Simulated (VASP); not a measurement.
The system is TlGa.

```
CELL_PARAMETERS angstrom
0.00000 3.02488 3.02488
3.02488 0.00000 3.02488
3.02488 3.02488 0.00000
ATOMIC_POSITIONS crystal
Tl 0.00000 0.00000 0.00000
Ga 0.50000 0.50000 0.50000
```

The cell was built by a generator and needn't be a form met in nature.

```yaml
Program: VASP 6.6.1
Task: relaxation of cell and atoms
Functional: TPSS
Potentials_or_basis: VASP PAW PBE potentials, release 64 (Tl_d, Ga_d)
Cutoff: 600 eV
k_mesh: 8 × 8 × 8
Occupations: methfessel-paxton, width 0.1 eV
Spin: no spin polarisation
```

At the start: pressure -2.2 GPa; volume 27.68 Å³/atom.

Task: Where does the relaxation end?

Result: Over 3 steps the energy falls by 15.5 meV/atom and the volume is 25.65 Å³/atom (-7.3 %); space group Fm-3m (No. 225, to 0.05 Å).

Step by step:
| step | energy change (eV) | largest force (eV/Å) | pressure (GPa) | volume (Å³) |
| --- | --- | --- | --- | --- |
| 1 | 0.0000 | 0.0000 | -2.22 | 55.35 |
| 2 | -0.0286 | 0.0000 | -0.71 | 52.34 |
| 3 | -0.0311 | 0.0000 | -0.04 | 51.29 |

Final structure:
```
Tl Ga
1.0
     0.00000    2.94899    2.94899
     2.94899    0.00000    2.94899
     2.94899    2.94899    0.00000
Tl Ga
1 1
Direct
  0.00000 0.00000 0.00000
  0.50000 0.50000 0.50000
```

Caveat: the PAW data sets were made with another functional, which shifts forces and pressure a little.

Time and hardware: the TPSS cell relaxation behind this (2 atoms in its input) took 4.6 min of wall time on one MPI rank of Intel Xeon Platinum 8375C (Ice Lake). Command: `mpirun -np 1 vasp_std > vasp.out`. The host was shared with other jobs, which can slow a run.
